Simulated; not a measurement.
# TiO2 monolayer (1T): phonons and vibrational spectra

Aim: the vibrations of TiO2 monolayer (1T), their spectra, and whether the structure is stable.

Method: DFT PBE, scalar-relativistic, plane waves, PAW.

Report form: the programs' logs are mostly left out.

### Step 1. Starting point

The cell holds 3 atoms: 1 Ti and 2 O. Its edges and angles: a = 3.020 Å, b = 3.020 Å, c = 20.000 Å, α = 90.0°, β = 90.0°, γ = 120.0°. Vacuum lies along c.

### Step 2. Rough relaxation

A rough relaxation comes first, because large forces or stress need no tight tolerances yet.

The program solves this slab on a cell height of its own, 28.3 Å, in place of the one typed.

The input, input.yaml:

```yaml
crystal:
  lattice:
    - [3.02, 0.0, 0.0]
    - [-1.51, 2.6154, 0.0]
    - [0.0, 0.0, 20.0]
  atoms:
    - { symbol: Ti, position: [0.0, 0.0, 0.5] }
    - { symbol: O, position: [0.333333, 0.666667, 0.55635] }
    - { symbol: O, position: [0.666667, 0.333333, 0.44365] }
  periodic: [true, true, false]
kpoints:
  mp_grid: { grid: [9, 9, 1] }
hamiltonian:
  xc: pbe
scf:
  occupations: { method: gaussian, width: 0.1 }
output:
  forces: true
  stress: true
  eigenvalues: true
relax:
  adjacent_minimum: "off"
  f_tol: 0.05
  max_steps: 80
  cell: { stress_2d_tol: 0.02 }
```

Command:

```
$ dft run input.yaml --threads 8 --pin off --max-ram 14336MiB --backend cpu --events-out ev --progress --plain --runs-dir out
```

The job ended after 4.4 s (8 threads of Arm Neoverse V2, shared host; peak memory 0.57 GiB; 27 s of CPU time).

Step by step:

```csv
step,energy less that of the first step (eV),largest force component (eV/Å),volume (Å³)
1,0.0000,2.8992,223.59
2,-0.4719,0.0002,230.76
3,-0.5406,0.0651,221.13
4,-0.5440,0.0141,219.11
5,-0.5439,0.0014,219.25
6*,-0.5413,0.0012,219.25
7,-0.5414,0.0000,219.10
8*,-0.5413,0.0000,219.10
```

Relaxation steps marked * repeat the geometry before them on a plane-wave basis chosen anew for their cell, so energy and pressure can jump there.

Forces are held to the 12 operations that the run works with; a distortion that breaks them can't arise in this run.

```csv
cell as run,before,after,change
a (Å),3.020,2.989,-1.0 %
b (Å),3.020,2.989,-1.0 %
```

The atoms that moved most (Å, along periodic axes as changes of fractional coordinates times the final cell, across vacuum about the mean position):

```csv
atom,dx,dy,dz,length
O3,0.000,0.000,0.162,0.162
O2,0.000,0.000,-0.162,0.162
```

Final coordinates:

```xyz
3
Lattice="2.9895 0.0000 0.0000 -1.4947 2.5890 0.0000 0.0000 0.0000 28.3080" Properties=species:S:1:pos:R:3
Ti    0.0000    0.0000   10.0000
O     0.0000    1.7260   10.9648
O     1.4947    0.8630    9.0352
```

Numbers from this step:

```yaml
gap_on_the_k_mesh: 2.753 eV
direct_gap_on_mesh: 2.891 eV
area_per_atom: 2.58 Å²
```

The relaxation ends with a largest force component of 4.9e-5 eV/Å.

### Step 3. Bringing the structure to rest

Harmonic phonons are second derivatives at a point where the forces vanish, and they are wanted at zero stress, so atoms and cell are relaxed first.

The input, input.yaml:

```yaml
crystal:
  lattice:
    - [2.989485287, 0.0, 0.0]
    - [-1.4947426435, 2.5889702028, 0.0]
    - [0.0, 0.0, 28.308]
  atoms:
    - { symbol: Ti, position: [0.0, 0.0, 0.3532570298] }
    - { symbol: O, position: [0.3333333333, 0.6666666667, 0.3873390908] }
    - { symbol: O, position: [0.6666666667, 0.3333333333, 0.3191749689] }
  periodic: [true, true, false]
kpoints:
  mp_grid: { grid: [9, 9, 1] }
hamiltonian:
  xc: pbe
scf:
  occupations: { method: gaussian, width: 0.02 }
output:
  forces: true
  stress: true
  eigenvalues: true
  write_density: true
  write_potential: true
  elf: true
  volumetric_format: npy
relax:
  adjacent_minimum: "off"
  f_tol: 0.005
  max_steps: 80
  cell: { stress_2d_tol: 0.02 }
```

Wall time 1.3 s (8 threads); peak memory 0.56 GiB; 7.7 s of CPU time.

Little changed from the start: no atom moved by 0.005 Å and no cell edge by 0.1 %.

Electrostatic potential energy in the ac plane at fractional y = 0.000, with atoms of Ti within 0.2 Å of it. With pseudopotentials it is smooth inside the atoms' cores, unlike the true potential.

Ten even steps from '0' (-25 eV) to '9' (0 eV), each cell a mean:
```
999999999999999
999999999999999
999999999999999
999999999999999
999999999999999
999999999999999
999999999999999
999999999999999
999999999999999
999999999999999
999999999999999
999999999999999
999999999999999
999999999999999
444567888876544
000004677640000
556678888887665
999999999999999
999999999999999
999999999999999
999999999999999
999999999999999
999999999999999
999999999999999
```
Columns run along a (3.0 Å; values clipped at the 3rd and 97th percentile), rows up along c (28.3 Å). Atoms in or near the plane, at fractional coordinates: Ti at (0.00, 0.35).

Valence density in the ac plane at fractional y = 0.000, with atoms of Ti within 0.2 Å of it. It is the smooth field of the valence electrons, not physical close to the nuclei.

Values in units of 1e0 e/Å³, 24 rows by 15 columns, each cell a mean:
```
0.0 0.0 0.0 0.0 0.0 0.0 0.0 0.0 0.0 0.0 0.0 0.0 0.0 0.0 0.0
0.0 0.0 0.0 0.0 0.0 0.0 0.0 0.0 0.0 0.0 0.0 0.0 0.0 0.0 0.0
0.0 0.0 0.0 0.0 0.0 0.0 0.0 0.0 0.0 0.0 0.0 0.0 0.0 0.0 0.0
0.0 0.0 0.0 0.0 0.0 0.0 0.0 0.0 0.0 0.0 0.0 0.0 0.0 0.0 0.0
0.0 0.0 0.0 0.0 0.0 0.0 0.0 0.0 0.0 0.0 0.0 0.0 0.0 0.0 0.0
0.0 0.0 0.0 0.0 0.0 0.0 0.0 0.0 0.0 0.0 0.0 0.0 0.0 0.0 0.0
0.0 0.0 0.0 0.0 0.0 0.0 0.0 0.0 0.0 0.0 0.0 0.0 0.0 0.0 0.0
0.0 0.0 0.0 0.0 0.0 0.0 0.0 0.0 0.0 0.0 0.0 0.0 0.0 0.0 0.0
0.0 0.0 0.0 0.0 0.0 0.0 0.0 0.0 0.0 0.0 0.0 0.0 0.0 0.0 0.0
0.0 0.0 0.0 0.0 0.0 0.0 0.0 0.0 0.0 0.0 0.0 0.0 0.0 0.0 0.0
0.0 0.0 0.0 0.0 0.0 0.0 0.0 0.0 0.0 0.0 0.0 0.0 0.0 0.0 0.0
0.0 0.0 0.0 0.0 0.0 0.0 0.0 0.0 0.0 0.0 0.0 0.0 0.0 0.0 0.0
0.0 0.0 0.0 0.0 0.0 0.0 0.0 0.0 0.0 0.0 0.0 0.0 0.0 0.0 0.0
0.0 0.0 0.0 0.0 0.0 0.0 0.0 0.0 0.0 0.0 0.0 0.0 0.0 0.0 0.0
0.8 0.7 0.5 0.3 0.2 0.3 0.4 0.4 0.4 0.4 0.3 0.2 0.3 0.5 0.7
7.8 7.2 5.0 2.3 0.7 0.4 0.3 0.3 0.3 0.3 0.4 0.7 2.3 5.0 7.2
0.3 0.3 0.2 0.2 0.2 0.2 0.3 0.4 0.4 0.3 0.2 0.2 0.2 0.2 0.3
0.0 0.0 0.0 0.0 0.0 0.0 0.0 0.0 0.0 0.0 0.0 0.0 0.0 0.0 0.0
0.0 0.0 0.0 0.0 0.0 0.0 0.0 0.0 0.0 0.0 0.0 0.0 0.0 0.0 0.0
0.0 0.0 0.0 0.0 0.0 0.0 0.0 0.0 0.0 0.0 0.0 0.0 0.0 0.0 0.0
0.0 0.0 0.0 0.0 0.0 0.0 0.0 0.0 0.0 0.0 0.0 0.0 0.0 0.0 0.0
0.0 0.0 0.0 0.0 0.0 0.0 0.0 0.0 0.0 0.0 0.0 0.0 0.0 0.0 0.0
0.0 0.0 0.0 0.0 0.0 0.0 0.0 0.0 0.0 0.0 0.0 0.0 0.0 0.0 0.0
0.0 0.0 0.0 0.0 0.0 0.0 0.0 0.0 0.0 0.0 0.0 0.0 0.0 0.0 0.0
```
Columns run along a (3.0 Å), rows up along c (28.3 Å). Atoms in or near the plane, at fractional coordinates: Ti at (0.00, 0.35).

ELF in the ac plane at fractional y = 0.000, with atoms of Ti within 0.2 Å of it. It is the smooth field of the valence electrons, not physical close to the nuclei.

Values, 24 rows by 15 columns, each cell a mean:
```
0.00 0.00 0.00 0.00 0.00 0.00 0.00 0.00 0.00 0.00 0.00 0.00 0.00 0.00 0.00
0.00 0.00 0.00 0.00 0.00 0.00 0.00 0.00 0.00 0.00 0.00 0.00 0.00 0.00 0.00
0.00 0.00 0.00 0.00 0.00 0.00 0.00 0.00 0.00 0.00 0.00 0.00 0.00 0.00 0.00
0.00 0.00 0.00 0.00 0.00 0.00 0.00 0.00 0.00 0.00 0.00 0.00 0.00 0.00 0.00
0.00 0.00 0.00 0.00 0.00 0.00 0.00 0.00 0.00 0.00 0.00 0.00 0.00 0.00 0.00
0.00 0.00 0.00 0.00 0.00 0.00 0.00 0.00 0.00 0.00 0.00 0.00 0.00 0.00 0.00
0.00 0.00 0.00 0.00 0.00 0.00 0.00 0.00 0.00 0.00 0.00 0.00 0.00 0.00 0.00
0.00 0.00 0.00 0.00 0.00 0.00 0.00 0.00 0.00 0.00 0.00 0.00 0.00 0.00 0.00
0.00 0.00 0.00 0.00 0.00 0.00 0.00 0.00 0.00 0.00 0.00 0.00 0.00 0.00 0.00
0.00 0.00 0.00 0.00 0.00 0.00 0.00 0.00 0.00 0.00 0.00 0.00 0.00 0.00 0.00
0.00 0.00 0.00 0.00 0.00 0.00 0.00 0.00 0.00 0.00 0.00 0.00 0.00 0.00 0.00
0.00 0.00 0.00 0.00 0.00 0.00 0.00 0.00 0.00 0.00 0.00 0.00 0.00 0.00 0.00
0.00 0.00 0.00 0.00 0.00 0.00 0.00 0.00 0.00 0.00 0.00 0.00 0.00 0.00 0.00
0.01 0.01 0.01 0.03 0.07 0.12 0.16 0.19 0.19 0.16 0.12 0.07 0.03 0.01 0.01
0.19 0.18 0.15 0.15 0.26 0.45 0.60 0.65 0.65 0.60 0.45 0.25 0.15 0.15 0.18
0.30 0.40 0.59 0.52 0.23 0.12 0.22 0.30 0.30 0.22 0.12 0.23 0.52 0.59 0.40
0.11 0.11 0.09 0.12 0.26 0.46 0.59 0.64 0.64 0.59 0.46 0.26 0.12 0.09 0.11
0.01 0.01 0.01 0.02 0.04 0.08 0.11 0.13 0.13 0.11 0.08 0.04 0.02 0.01 0.01
0.00 0.00 0.00 0.00 0.00 0.00 0.00 0.00 0.00 0.00 0.00 0.00 0.00 0.00 0.00
0.00 0.00 0.00 0.00 0.00 0.00 0.00 0.00 0.00 0.00 0.00 0.00 0.00 0.00 0.00
0.00 0.00 0.00 0.00 0.00 0.00 0.00 0.00 0.00 0.00 0.00 0.00 0.00 0.00 0.00
0.00 0.00 0.00 0.00 0.00 0.00 0.00 0.00 0.00 0.00 0.00 0.00 0.00 0.00 0.00
0.00 0.00 0.00 0.00 0.00 0.00 0.00 0.00 0.00 0.00 0.00 0.00 0.00 0.00 0.00
0.00 0.00 0.00 0.00 0.00 0.00 0.00 0.00 0.00 0.00 0.00 0.00 0.00 0.00 0.00
```
Columns run along a (3.0 Å), rows up along c (28.3 Å). Atoms in or near the plane, at fractional coordinates: Ti at (0.00, 0.35).

### Step 4. Relaxing to small forces for the phonons

Phonons need a cell at rest on their own settings, so the relaxation is repeated with tight tolerances on forces and stress, using the mesh and the filling of the phonon run that follows.

input.yaml, the sections that differ from step 3:

```yaml
kpoints:
  mp_grid: { grid: [12, 12, 1] }
scf:
  occupations: { method: fixed }
relax:
  adjacent_minimum: "off"
  f_tol: 0.001
  max_steps: 60
  cell: { stress_2d_tol: 0.002 }
# crystal, hamiltonian, output: as in step 3
```

The job ended after 2.3 s (8 threads; peak memory 0.61 GiB).

Little changed from the start: no atom moved by 0.005 Å and no cell edge by 0.1 %.

Numbers from this step:

- gap on the k-mesh: 2.727 eV

ELF in the ac plane at fractional y = 0.333, with atoms of O within 0.2 Å of it. It is the smooth field of the valence electrons, not physical close to the nuclei.

Ten even steps from '_' (0.00) to '@' (0.79), each cell a mean:
```
______________________________
______________________________
______________________________
______________________________
______________________________
______________________________
______________________________
______________________________
______________________________
______________________________
______________________________
______________________________
______________________________
..::::::::..__________________
++**####**++--..__________..--
............::==++******++==::
++::____::++%%@@@@%%##%%@@@@%%
____________::----======----::
______________________________
______________________________
______________________________
______________________________
______________________________
______________________________
```
Columns run along a (3.0 Å), rows up along c (28.3 Å). Atoms in or near the plane, at fractional coordinates: O at (0.67, 0.32).

Valence density in the ac plane at fractional y = 0.333, with atoms of O within 0.2 Å of it. It is the smooth field of the valence electrons, not physical close to the nuclei.

Values in e/Å³, 24 rows by 15 columns, each cell a mean:
```
0.0 0.0 0.0 0.0 0.0 0.0 0.0 0.0 0.0 0.0 0.0 0.0 0.0 0.0 0.0
0.0 0.0 0.0 0.0 0.0 0.0 0.0 0.0 0.0 0.0 0.0 0.0 0.0 0.0 0.0
0.0 0.0 0.0 0.0 0.0 0.0 0.0 0.0 0.0 0.0 0.0 0.0 0.0 0.0 0.0
0.0 0.0 0.0 0.0 0.0 0.0 0.0 0.0 0.0 0.0 0.0 0.0 0.0 0.0 0.0
0.0 0.0 0.0 0.0 0.0 0.0 0.0 0.0 0.0 0.0 0.0 0.0 0.0 0.0 0.0
0.0 0.0 0.0 0.0 0.0 0.0 0.0 0.0 0.0 0.0 0.0 0.0 0.0 0.0 0.0
0.0 0.0 0.0 0.0 0.0 0.0 0.0 0.0 0.0 0.0 0.0 0.0 0.0 0.0 0.0
0.0 0.0 0.0 0.0 0.0 0.0 0.0 0.0 0.0 0.0 0.0 0.0 0.0 0.0 0.0
0.0 0.0 0.0 0.0 0.0 0.0 0.0 0.0 0.0 0.0 0.0 0.0 0.0 0.0 0.0
0.0 0.0 0.0 0.0 0.0 0.0 0.0 0.0 0.0 0.0 0.0 0.0 0.0 0.0 0.0
0.0 0.0 0.0 0.0 0.0 0.0 0.0 0.0 0.0 0.0 0.0 0.0 0.0 0.0 0.0
0.0 0.0 0.0 0.0 0.0 0.0 0.0 0.0 0.0 0.0 0.0 0.0 0.0 0.0 0.0
0.0 0.0 0.0 0.0 0.0 0.0 0.0 0.0 0.0 0.0 0.0 0.0 0.0 0.0 0.0
0.0 0.0 0.0 0.0 0.0 0.0 0.0 0.0 0.0 0.0 0.0 0.0 0.0 0.0 0.0
0.3 0.4 0.5 0.5 0.4 0.3 0.2 0.1 0.1 0.1 0.1 0.1 0.1 0.1 0.2
0.4 0.4 0.5 0.5 0.4 0.4 0.4 0.5 0.8 1.2 1.4 1.2 0.8 0.5 0.4
0.2 0.1 0.1 0.1 0.1 0.2 0.5 1.2 2.6 4.2 4.7 4.1 2.6 1.2 0.5
0.0 0.0 0.0 0.0 0.0 0.0 0.0 0.0 0.1 0.1 0.1 0.1 0.1 0.0 0.0
0.0 0.0 0.0 0.0 0.0 0.0 0.0 0.0 0.0 0.0 0.0 0.0 0.0 0.0 0.0
0.0 0.0 0.0 0.0 0.0 0.0 0.0 0.0 0.0 0.0 0.0 0.0 0.0 0.0 0.0
0.0 0.0 0.0 0.0 0.0 0.0 0.0 0.0 0.0 0.0 0.0 0.0 0.0 0.0 0.0
0.0 0.0 0.0 0.0 0.0 0.0 0.0 0.0 0.0 0.0 0.0 0.0 0.0 0.0 0.0
0.0 0.0 0.0 0.0 0.0 0.0 0.0 0.0 0.0 0.0 0.0 0.0 0.0 0.0 0.0
0.0 0.0 0.0 0.0 0.0 0.0 0.0 0.0 0.0 0.0 0.0 0.0 0.0 0.0 0.0
```
Columns run along a (3.0 Å), rows up along c (28.3 Å). Atoms in or near the plane, at fractional coordinates: O at (0.67, 0.32).

Electrostatic potential energy in the ac plane at fractional y = 0.333, with atoms of O within 0.2 Å of it. With pseudopotentials it is smooth inside the atoms' cores, unlike the true potential.

Ten even steps from '_' (-15 eV) to '@' (0 eV), each cell a mean:
```
@@@@@@@@@@@@@@@@@@@@@@@@@@@@@@
@@@@@@@@@@@@@@@@@@@@@@@@@@@@@@
@@@@@@@@@@@@@@@@@@@@@@@@@@@@@@
@@@@@@@@@@@@@@@@@@@@@@@@@@@@@@
@@@@@@@@@@@@@@@@@@@@@@@@@@@@@@
@@@@@@@@@@@@@@@@@@@@@@@@@@@@@@
@@@@@@@@@@@@@@@@@@@@@@@@@@@@@@
@@@@@@@@@@@@@@@@@@@@@@@@@@@@@@
@@@@@@@@@@@@@@@@@@@@@@@@@@@@@@
@@@@@@@@@@@@@@@@@@@@@@@@@@@@@@
@@@@@@@@@@@@@@@@@@@@@@@@@@@@@@
@@@@@@@@@@@@@@@@@@@@@@@@@@@@@@
@@@@@@@@@@@@@@@@@@@@@@@@@@@@@@
@@@@@@@@@@@@@@@@@@@@@@@@@@@@@@
**++++++++**######%%%%%%######
____________::----------------
####****####**::..______..::**
@@@@@@@@@@@@@@@@@@@@@@@@@@@@@@
@@@@@@@@@@@@@@@@@@@@@@@@@@@@@@
@@@@@@@@@@@@@@@@@@@@@@@@@@@@@@
@@@@@@@@@@@@@@@@@@@@@@@@@@@@@@
@@@@@@@@@@@@@@@@@@@@@@@@@@@@@@
@@@@@@@@@@@@@@@@@@@@@@@@@@@@@@
@@@@@@@@@@@@@@@@@@@@@@@@@@@@@@
```
Columns run along a (3.0 Å; values clipped at the 3rd and 97th percentile), rows up along c (28.3 Å). Atoms in or near the plane, at fractional coordinates: O at (0.67, 0.32).

The largest force component left is 0.25 meV/Å, within the tolerances set.

### Step 5. Linear response at the zone centre

The zone centre comes first: it holds the modes that light can see, as far as symmetry allows. The response to a homogeneous field gives the Born charges and the dielectric tensor, and its change with displacement the Raman tensors.

The input, input.yaml:

```yaml
crystal:
  lattice:
    - [2.9894192626, 0.0, 0.0]
    - [-1.4947096313, 2.588913024, 0.0]
    - [0.0, 0.0, 28.308]
  atoms:
    - { symbol: Ti, position: [0.0, 0.0, 0.3532570298] }
    - { symbol: O, position: [0.3333333333, 0.6666666667, 0.3873407215] }
    - { symbol: O, position: [0.6666666667, 0.3333333333, 0.3191733381] }
  periodic: [true, true, false]
kpoints:
  mp_grid: { grid: [12, 12, 1] }
hamiltonian:
  xc: pbe
scf:
  occupations: { method: fixed }
output:
  eigenvalues: true
phonons:
  method: dfpt
  dielectric: true
  raman: true
```

Wall time 2.2 min (8 threads); peak memory 2.8 GiB.

Numbers from this step:

| Item | Value |
| --- | --- |
| sum-rule residual before enforcement | 2.27e-4 eV/Å² |
| miss of the charge sum rule | 0.001768 e |
| estimated error of the dielectric tensor | 0.004736 |
| estimated error of the Born charges | 0.02503 e |
| point group | -3m |
| highest optical mode at the zone centre (no LO-TO term) | 617.4 cm⁻¹ |
| lowest optical zone-centre mode | 113.2 cm⁻¹ |
| largest Born charge (third of the trace) | 4.921 e |

Without the LO-TO term. Patterns of degenerate modes are one choice out of their space. The modes at Γ (shares of kinetic energy by element, %):

```csv
mode,frequency (cm⁻¹),symmetry,Ti %,O %
1,0.0,acoustic,60,40
2,0.0,acoustic,60,40
3,0.0,acoustic,60,40
4,113.2,Eu,40,60
5,113.2,Eu,40,60
6,480.2,Eg,0,100
7,480.2,Eg,0,100
8,577.0,A1g,0,100
9,617.4,A2u,40,60
```

Displacements in mode 5 (113.2 cm⁻¹), the largest set to 1:
```
Ti1  0.00  0.67  0.00
O2   0.00 -1.00  0.00
O3   0.00 -1.00  0.00
```

Displacements in mode 9 (617.4 cm⁻¹), the largest set to 1:
```
Ti1  0.00  0.00  0.67
O2   0.00  0.00 -1.00
O3   0.00  0.00 -1.00
```

High-frequency dielectric tensor, averaged over the cell of height 28.3 Å or as lengthened by the program, vacuum included. Tensor:

```csv
,x,y,z
x,2.005,0,0
y,0,2.005,0
z,0,0,1.106
```

Born charge (rows field, columns displacement) (e), principal values of the symmetric part by kind of site:

```csv
atom,atoms with these values,low,middle,high,mean
Ti1,1,0.70,7.03,7.03,4.92
O2,2,-3.52,-3.52,-0.35,-2.46
```

In full for O2:

```
-3.52  0.00  0.00
 0.00 -3.52  0.00
 0.00  0.00 -0.35
```

Transverse modes. Infrared lines, with heights relative to the strongest:

```csv
position (cm⁻¹),label,relative intensity
113,Eu,100
480,Eg,0.0
577,A1g,0.0
617,A2u,0.5
```

Activity x (w_L - w)^4 (n + 1)/w, 532 nm, 300 K. Raman lines, with heights relative to the strongest:

```csv
position (cm⁻¹),label,relative intensity
113,Eu,0.0
480,Eg,100
577,A1g,33
617,A2u,0.0
```

Before it was imposed, the acoustic sum rule was missed by 2.3e-4 eV/Å² and the charge sum rule by 0.0018 e. Small misses are needed for a sound result but don't prove that mesh and cutoff are converged. The lowest optical mode is real, 113 cm⁻¹.

(Part 1 of 2 ends here.)

[Logs are printed without paths, hosts, clocks, repeated set-up lines and the standing remarks that a program may print on its own settings, such as how far it seeks lower states.]

[Hosts, paths, dates, database ids (printed as entryN), source tags and the programs' standing remarks are cut or masked in the printed files.]
